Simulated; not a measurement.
Single point with r2SCAN, no spin polarisation. Cutoff 500 eV, PAW datasets, 7×7×4 Γ-centred k mesh, fermi-dirac filling (width 0.1 eV).

Computed maps in the lattice plane spanned by a (left to right, 3.87 Å, 12 points from zero) and c (bottom to top, 6.72 Å, 20 points from zero), 90° apart, at height 0.724 along b. The fields are smooth PAW ones with compensation charges, not the true ones near nuclei.

Valence density. Digits on a logarithmic scale: 0 up to 0.03 e/Å³, each further digit a factor of 1.6, 9 from 1.3 e/Å³ up:
```
357999864322
469999985323
469999986433
569999986444
457999865444
445677654444
334444433333
322222222333
321111112333
531000023566
852000136899
974111258999
984222359999
974333358999
853333346899
533444334566
223444432222
123444432100
134555432100
245677653211
```

ELF. Ten even steps from '0' (0.00) to '9' (0.88):
```
234433443100
244100243211
333000143222
334100243333
433433433444
433444333444
333333333444
111122111111
000000000000
300000001466
960000027999
982000049999
992021049967
971143029999
830366105999
201576300476
003566520000
013455420000
023333321000
123333332100
```

Problem. The cell is KAsPb. Which atoms lie within 0.2 Å of this plane, and where (fractions of a and c)?

Solution. Pb at (0.36, 0.85), K at (0.87, 0.35). The whole cell:
```xyz
6
Lattice="0.0000 3.8686 0.0000 6.8750 -1.9343 0.0000 1.9074 0.0000 -6.4392" Properties=species:S:1:pos:R:3 pbc="T T T"
Pb    6.6007    0.0000   -5.4798
Pb    2.1817    1.9343   -0.9594
K     3.0074    0.0000   -4.2113
K     5.7750    1.9343   -2.2280
As    4.8596    1.9343   -4.8938
As    3.9228    0.0000   -1.5454
```

Origin: a known structure type with other elements, at an estimated volume, so it need not be a known compound. Caveats: atoms or cell far from equilibrium.

Timing: the run behind this (6 atoms in its input) took 92 s of wall time on one thread (processor not recorded). The program was a development build.
